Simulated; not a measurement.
## NaFeO2-type KCmS2

Computed with an electronic-structure code (plane waves, PAW, 420 eV cutoff): PBE, scalar-relativistic, collinear spin, 7×7×4 k-mesh, Gaussian smearing of 0.05 eV. The datasets are the program's generated set soft_2.

```cif
data_structure
_symmetry_space_group_name_H-M 'P 1'
_symmetry_Int_Tables_number 1
_cell_length_a 7.7497
_cell_length_b 7.7497
_cell_length_c 15.4994
_cell_angle_alpha 30.990
_cell_angle_beta 30.990
_cell_angle_gamma 30.990
_cell_volume 218.92
loop_
_atom_site_label
_atom_site_type_symbol
_atom_site_fract_x
_atom_site_fract_y
_atom_site_fract_z
_atom_site_occupancy
K1 K 0.50000 0.50000 0.25000 1
Cm1 Cm 0.00000 0.00000 0.00000 1
S1 S 0.26526 0.26526 0.13263 1
S2 S 0.73474 0.73474 0.36737 1
K2 K 0.50000 0.50000 0.75000 1
Cm2 Cm 0.00000 0.00000 0.50000 1
S3 S 0.26526 0.26526 0.63263 1
S4 S 0.73474 0.73474 0.86737 1
```

The cell came from substitution into a structure type; whether the compound takes it is for experiment to say.

Starting moments: Cm 7.3 μB on each such atom, all parallel.

The run ends ferromagnetic, with site spin moments Cm 6.64 μB.

The cell above (space group R-3m at a tolerance of 0.05 Å) comes from a relaxation within its symmetry on a finer mesh. All atoms were then moved at random (spread 0.10 Å) and the cell was relaxed without symmetry at fixed volume.

Question: Does the structure survive?

Answer: It returns: the energy ends within 0.1 meV/atom of the undisturbed cell and space group R-3m is found again (tolerance 0.05 Å). The test covers only distortions that fit this cell.

```
step (a selection, trial steps included)  E − E(end) (meV/atom)
                                       1                   89.5
                                       2                   15.2
                                       3                    1.5
                                       4                    0.0
                                       5                    0.0
```

 Spin–orbit coupling, which matters for such heavy elements, is left out. The program warned that another magnetic order may lie lower. Site moments are of spin, integrated over atomic spheres. No antiparallel order was tried.

Wall times with 8 atoms in the input, where recorded: PBE single point, 72 s; PBE fixed-volume relaxation, 13 min. They ran on 2 threads of Arm Neoverse V1. Launch command: `dft run input.yaml --threads 2 --pin off --max-ram 3072MiB --backend cpu --events-out ev --progress --plain --runs-dir out`. Each time covers all that its run computed. The hosts were shared, and the program was a development build.
